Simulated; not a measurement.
An input:

```yaml
crystal:
  lattice:
    - [0.0, 2.766865438, 2.766865438]
    - [2.766865438, 0.0, 2.766865438]
    - [2.766865438, 2.766865438, 0.0]
  atoms:
    - { symbol: Ti, position: [0.125, 0.125, 0.125] }
    - { symbol: Ti, position: [0.875, 0.875, 0.875] }
hamiltonian:
  xc: pbesol
  pseudopotentials:
    kind: paw
    paw:
      Ti: "pseudopotentials/Ti.paw"
basis:
  ecutwfc: 420
  fft_grid_basis: typed
kpoints:
  mp_grid: { grid: [16, 16, 16], shift: [0, 0, 0] }
magnetization:
  spin_polarized: false
scf:
  occupations: { method: fermi_dirac, width: 0.1 }
output:
  write_density: true
  write_potential: true
  elf: true
  volumetric_format: npy
```

Output

```
Warning: the record states the generating functional pbe (its physics header spells it `PBE`), which answers neither for hamiltonian.xc's functional nor for the pbesol family's — results may be inconsistent (PPs are generated against a specific XC)
Engine: dft, aarch64-unknown-linux-gnu
Pseudopotentials: kind: paw
Pseudopotential: Ti, paw, valence charge 12, recommended cutoff 420 eV (normal) 
Functional definition: PBEsol
  exchange = pbesol_x
  correlation = pbesol_c
Crystal: 2 atoms, lattice volume = 42.364 Å³
Basis set: ecut = 420 eV, 869 PW (Γ)
Bands: 16, of which v1, the nominal top of the filled ones, is band 12 counted from 1 (11 counted from 0)
Symmetry: 48 space group operations
Space group: Fd-3m (ITA 227), of the structure as read, at distance tolerance 3.5e-5 Å
k-points: 145 of 4096
Non-local potential: Ti, projectors of the file, l = 0: 3, l = 1: 2, l = 2: 3, l = 3: 1
PAW form: soft (Blöchl's): semilocal exchange-correlation on the pseudo side does not see the compensation charge
PAW frozen core: Ti, regenerated for the run's functional, and the local potential with it (the file was generated under x = pbe(κ = 0.804, μ = 0.2195149727645171), c = pbe(β = 0.06672455060314922))
PAW one-centre angular grid: Ti, 590 points (default); XC on 64 Gauss nodes
Initial density: superposition of atomic densities (neutral atoms: chi_scale 0, normalization atom), corrected by the library's trained network
Initial wavefunctions: pseudopotential atomic-orbital guess
Functional: x = pbesol(κ = 0.804, μ = 0.12345679012345678), c = pbesol(β = 0.046)
SCF iter   1: F=—  HF=-4943.122472 eV  |F-HF|=—  |Δ(HF+E_count)|=         —  Δρ=1.27e-2  dr2=4.96e-2  ethr=1.77e-3  ⟨swp⟩=4.1  Hψ=9451  notcnv=0
SCF iter   2: F=—  HF=-4943.114120 eV  |F-HF|=—  |Δ(HF+E_count)|=   8.35e-3  Δρ=5.78e-3  dr2=1.03e-2  ethr=2.07e-4  ⟨swp⟩=2.1  Hψ=3752  notcnv=0
SCF iter   3: F=—  HF=-4943.112733 eV  |F-HF|=—  |Δ(HF+E_count)|=   1.39e-3  Δρ=8.44e-4  dr2=2.30e-4  ethr=4.29e-5  ⟨swp⟩=2.0  Hψ=2962  notcnv=0
SCF iter   4: F=—  HF=-4943.112769 eV  |F-HF|=—  |Δ(HF+E_count)|=   3.60e-5  Δρ=1.22e-4  dr2=7.27e-6  ethr=9.60e-7  ⟨swp⟩=2.0  Hψ=2956  notcnv=0
SCF iter   5: F=—  HF=-4943.112768 eV  |F-HF|=—  |Δ(HF+E_count)|=   1.64e-6  Δρ=3.21e-5  dr2=7.55e-7  ethr=3.03e-8  ⟨swp⟩=1.0  Hψ=2320  notcnv=0
SCF iter   6: F=-4943.112767 eV  HF=-4943.112767 eV  |F-HF|=1.43e-9  |Δ(HF+E_count)|=   1.34e-7  Δρ=1.15e-5  dr2=3.23e-8  ethr=4.17e-10  ⟨swp⟩=3.2  Hψ=6963  notcnv=0
SCF 1 converged in 6 iterations: F = -4943.112767 eV  dr2 = 3.23e-8
SCF converged after 6 iterations
Free energy (F): -4943.112767 eV
Harris-Foulkes:  -4943.112767 eV  (|F-HF|=1.43e-9)
Internal energy: -4942.919408 eV  (E = F + TS)
E sigma→0 (E₀):  -4943.016088 eV
Entropy (-TS):   -0.193359 eV (-96.680 meV/atom)
Fermi energy:    10.042522 eV
--- Per-component energies (eV) ---
  E_band       = -384.013857
  E_kinetic    = 551.308854
  E_local      = -2151.525885  (includes V_loc(G=0)·N_el)
  E_nonlocal   = 28.253471
  E_hartree    = 889.257445
  E_xc         = -191.616256
  E_vxc        = -240.748459  (∫ρ·V_xc dr)
  E_paw        = -2050.384426  (= ΣΔE_a)
  E_vpaw       = -349.822667  (= ΣTr[D̂ρ^β])
  E_aug_tail   = 0.000245  (compensation charges beyond the density's cutoff)
  E_ewald      = -2018.491624
  E_core_change = 0.278769  (= ΣΔE_core)
  E_smearing   = -0.193359  (= −TS)
  E_closure    = -0.000000  (closes the sum)
  Σ components = -4943.112767   (vs F -4943.112767, Δ=0.00e0)
--- Band table (eV; the first three rows and the last of 145) ---
  k-point 0: bands = ["-46.3869", "-45.7283", "-22.9804", "-22.9804", "-22.9804", "-22.0870", "-22.0870", "-22.0870", "5.1219", "9.3086", "9.3086", "9.8944", "9.8944", "9.8944", "11.8698", "11.8698"]
  k-point 1: bands = ["-46.3823", "-45.7331", "-22.9852", "-22.9852", "-22.9808", "-22.0872", "-22.0820", "-22.0820", "5.1898", "9.2633", "9.2633", "9.8956", "9.9666", "9.9666", "11.7881", "11.8606"]
  k-point 2: bands = ["-46.3687", "-45.7474", "-22.9987", "-22.9987", "-22.9823", "-22.0877", "-22.0679", "-22.0679", "5.3901", "9.1806", "9.1806", "9.9043", "10.1171", "10.1171", "11.5515", "11.8466"]
  k-point 144: bands = ["-46.0618", "-46.0618", "-23.2146", "-23.2146", "-22.5362", "-22.5362", "-21.8550", "-21.8550", "8.0986", "8.0986", "10.1578", "10.1578", "10.8743", "10.8743", "10.8913", "10.8913"]
```

The run behind this (2 atoms in its input) took 2.5 s of wall time on 2 threads of Arm Neoverse V2. The host was shared, and the program was a development build.
